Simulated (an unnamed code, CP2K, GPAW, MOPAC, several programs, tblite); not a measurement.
RbSnCl3 (cubic perovskite) from semi-empirical methods to plane-wave DFT

RbSnCl3 (cubic perovskite), relaxed with r2SCAN in the unnamed code, was computed with several methods. The symmetry is Pm-3m (No. 221, cubic); conventional cell a = 5.551 Å, 34.20 Å³ an atom. Rb has 12 Cl at 3.92 Å; Sn has 6 Cl at 2.78 Å; Cl has 2 Sn at 2.78 Å and 4 Rb at 3.92 Å. No spin polarisation and no zero-point or thermal motion; the cell was built from a prototype and may be hypothetical.

```yaml
crystal:
  lattice:
    - [5.55075, 0.00000, 0.00000]
    - [0.00000, 5.55075, 0.00000]
    - [0.00000, 0.00000, 5.55075]
  atoms:
    - { symbol: Rb, position: [0.00000, 0.00000, 0.00000] }
    - { symbol: Sn, position: [0.50000, 0.50000, 0.50000] }
    - { symbol: Cl, position: [0.50000, 0.50000, 0.00000] }
    - { symbol: Cl, position: [0.50000, 0.00000, 0.50000] }
    - { symbol: Cl, position: [0.00000, 0.50000, 0.50000] }
```

Gaps and times are for a single point on this cell; volume and bulk modulus come from each method's own relaxation or energy curve at fixed shape. Times are rough, from shared hosts (Arm Neoverse V2), and each method has its own mesh and cell size. GFN1-xTB (tblite): levels, charges or heat of formation failed a check of plausibility, so no values are given. PM6 (MOPAC), PM7 (MOPAC), GFN1-xTB (tblite), GFN2-xTB (tblite) treat a cluster of cells at its zone centre, which samples few k points: where these miss a band edge, the gap comes out too large for that reason alone. Gaps from k meshes are read at a limited set of points (mesh, symmetry points, PBE's band edges), so each method's own least gap may be somewhat smaller. xTB and the PM methods were fitted mostly to molecules, and can miss a solid's gap by electronvolts. Minimal bases can be far off for gaps. GLLB-SC's gap includes the derivative discontinuity. d marks a direct gap, i an indirect one (no mark: not told apart), a dash a value that wasn't computed or didn't pass its checks.

```csv
method,kind,gap (eV),own volume (Å³/atom),bulk modulus (GPa),atoms computed,processor time
"light PBE (260 eV, its own mesh)",light plane-wave,0.78 d,–,–,5,1.1 s
GFN1-xTB (tblite),tight binding,–,–,–,40,
PM7 (MOPAC),semi-empirical,5.00,–,–,40,
GFN2-xTB (tblite),tight binding,5.15,–,–,40,
PM6 (MOPAC),semi-empirical,4.79,–,–,40,
PBE,semilocal,0.81 d,35.17,23,5,6 s
PBE/SZV (CP2K),small basis,0.66 d,37.07,26,5,
PBE/DZVP (CP2K),small basis,0.77 d,35.55,22,5,
r2SCAN,semilocal,0.98 d,34.20,25,5,16 s
GLLB-SC (GPAW),model potential,1.59,–,–,5,
```

Against r2SCAN (0.98 eV) the nearest gap at the points sampled is that of PBE (-0.17 eV) and the farthest that of GFN2-xTB (tblite) (+4.17 eV). r2SCAN is only a yardstick of convenience: semilocal gaps usually lie below measured ones, which GLLB-SC and hybrids aim to mend.

Volumes against r2SCAN's: PBE +2.8 %, PBE/SZV (CP2K) +8.4 %, PBE/DZVP (CP2K) +3.9 %.

The runs are scalar-relativistic, without spin-orbit coupling.
